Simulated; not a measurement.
The cell of P2O5 is invented: 5-connected net, bridging atoms on its edges (P6/mmm, No. 191). Lengths were set from tabulated atomic sizes, so they are only a guess.

```cif
data_structure
_symmetry_space_group_name_H-M 'P 1'
_symmetry_Int_Tables_number 1
_cell_length_a 5.6589
_cell_length_b 5.6589
_cell_length_c 3.2699
_cell_angle_alpha 90.000
_cell_angle_beta 90.000
_cell_angle_gamma 120.000
_cell_volume 90.68
loop_
_atom_site_label
_atom_site_type_symbol
_atom_site_fract_x
_atom_site_fract_y
_atom_site_fract_z
_atom_site_occupancy
P1 P 0.33333 0.66667 0.50000 1
P2 P 0.66667 0.33333 0.50000 1
O1 O 0.33333 0.66667 0.00000 1
O2 O 0.00000 0.50000 0.50000 1
O3 O 0.50000 0.50000 0.50000 1
O4 O 0.50000 0.00000 0.50000 1
O5 O 0.66667 0.33333 0.00000 1
```

Theory: DFT PBE, scalar-relativistic, plane waves, PAW. Cutoff 420 eV, Gaussian smearing, Γ-centred meshes. Cell and atoms relax first on a coarse mesh and then on a converged one. In between, the cell is made exact in the group found at 0.06 Å. The steps can't lower the symmetry of their start. No spin polarisation.

A guess keeps its type if space group and coordination stay and the shape of the cell changes little (axis ratios within about 15 %, angles within 6°); the volume may change.

Task: Will the relaxed cell still be of the starting type?

Result: It keeps its type. The symmetry stays P6/mmm (No. 191). The volume per atom shrinks by 3.1 %, from 13.0 to 12.5 Å³. The shortest distance goes from 1.63 Å (P–O) to 1.61 Å (P–O). The ratio c/a of the conventional cell changes by a factor of 1.02. Counting neighbours within 15 % of an atom's shortest distance, the start has O 2, P 5 and the end O 2, P 5.

The last run used a 6×6×8 mesh (in the run's order of axes) for its 7-atom cell and Gaussian smearing of 0.02 eV. A structure relaxed within its symmetry needn't be a true minimum.

Wall time of the runs with 7 atoms in the input, where recorded: PBE single point, 3.4 s; PBE cell relaxation (2 runs), 17 to 19 s each. They ran on one thread of Arm Neoverse V2. Launch command: `dft run input.yaml --threads 1 --pin off --max-ram 2560MiB --backend cpu --events-out ev --progress --plain --runs-dir out`. This isn't a like-for-like benchmark. The hosts were shared with other jobs. The program was a development build.
